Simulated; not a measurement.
## CuAu-type YbSn

**The experiment.** The Crystallography Open Database holds a cell as deposited of tetragonal YbSn (space group P4/mmm), temperature not stated (1976): a, c = 3.507, 4.400 Å, 27.06 Å³/atom.

Computed with an electronic-structure code (plane waves, PAW, 420 eV cutoff): PBE, scalar-relativistic, no spin polarisation, 10×10×8 k-mesh, Gaussian smearing of 0.05 eV; PAW files: the program's generated set soft_2.

```
Yb Sn
1.0
     3.49033    0.00000    0.00000
     0.00000    3.49033    0.00000
     0.00000    0.00000    4.42691
Yb Sn
1 1
Direct
  0.00000 0.00000 0.00000
  0.50000 0.50000 0.50000
```

The start was a prototype's sites filled with these elements; the Crystallography Open Database holds the compound in this structure.

The geometry was relaxed with PBE and stays fixed; the gap of the first row includes a band path, the others are on their meshes. A negative pressure means that the level wants a smaller cell.

| level | k-mesh | gap (eV) | P (GPa) | f electrons (Löwdin) | rough cost (core-min) |
| --- | --- | --- | --- | --- | --- |
| PBE | 10×10×8 | metal | 0.0 | 13.78 | – |
| PBE with spin–orbit coupling | 10×10×8 | metal | -0.3 | 13.72 | 0.4 |
| LDA | 10×10×8 | metal | -4.9 | 13.79 | 0.05 |

(1) What do the gap and the pressure become under r²SCAN (10×10×8, 500 eV)?

(2) Give the gap and the pressure for PBEsol (10×10×8).

Answers:

(1) Gap zero (metallic), pressure -1.2 GPa; cost of the order of 8 core-seconds.

(2) Gap zero (metallic), pressure -2.9 GPa; cost of the order of 2.5 core-seconds.

**Why the levels differ.**

To first order a pressure P at this geometry moves the equilibrium volume by ΔV/V ≈ P/B0, with B0 = 44 GPa from PBE's equation of state: PBE with spin–orbit coupling −0.31/44.4 = −0.7 %, about 26.8 Å³/atom; r²SCAN −1.25/44.4 = −2.8 %, about 26.2 Å³/atom; PBEsol −2.87/44.4 = −6.5 %, about 25.2 Å³/atom; LDA −4.93/44.4 = −11.1 %, about 24.0 Å³/atom (from 26.97). These are estimates, not relaxations, and those over 6 % overshoot where the cell shrinks, since it stiffens.

The database's cell has 27.06 Å³/atom; among these estimates PBE comes closest.

The pressures rise from LDA over PBEsol to PBE. The gradient terms favour an uneven density and so weaken the binding; PBEsol's are smaller than PBE's, and LDA has none.

**Against experiment.** PBE gives 3.490, 4.427 Å and 26.97 Å³/atom, −0.4 % in volume (−0.1 % in length) from the database's cell. The axes miss by −0.5 %, +0.6 %, so errors cancel in the volume. 

Without a U the 4f levels of Yb lie too near the Fermi level, so their share of the states there, and what hangs on it, is overstated. Spin polarisation wasn't allowed in this run, so with an open shell this may not be the ground state.

Pressures are a third of the stress tensor's trace; costs are rough, on shared cores (AMD EPYC 9R45 96-Core Processor (Zen 5)).

The f counts lie close to a full shell, which suggests essentially divalent Yb, with its two 6s electrons available for bonding. Transferring both to Sn would still leave the Sn 5p shell incomplete. A Zintl phase could make up the shortfall through Sn–Sn bonds, but here the shortest Sn–Sn separation is the a axis, 3.490 Å, well beyond a single bond. Partly filled, broad bands of Sn 5p character mixed with Yb 5d and 6s are therefore the natural picture, and the metallic result fits it.

The f count is nearly the same in LDA and PBE, so LDA's preference for a smaller cell probably reflects stronger binding overall rather than a shift of Yb towards the smaller trivalent ion. Spin–orbit coupling lowers the count slightly and favours a slightly smaller cell; raising the upper 4f subshell towards the Fermi level is one possible reason, its effect on Sn 5p another. The small deficit from a full shell does not by itself establish mixed valence, since Löwdin counts depend on the projection.
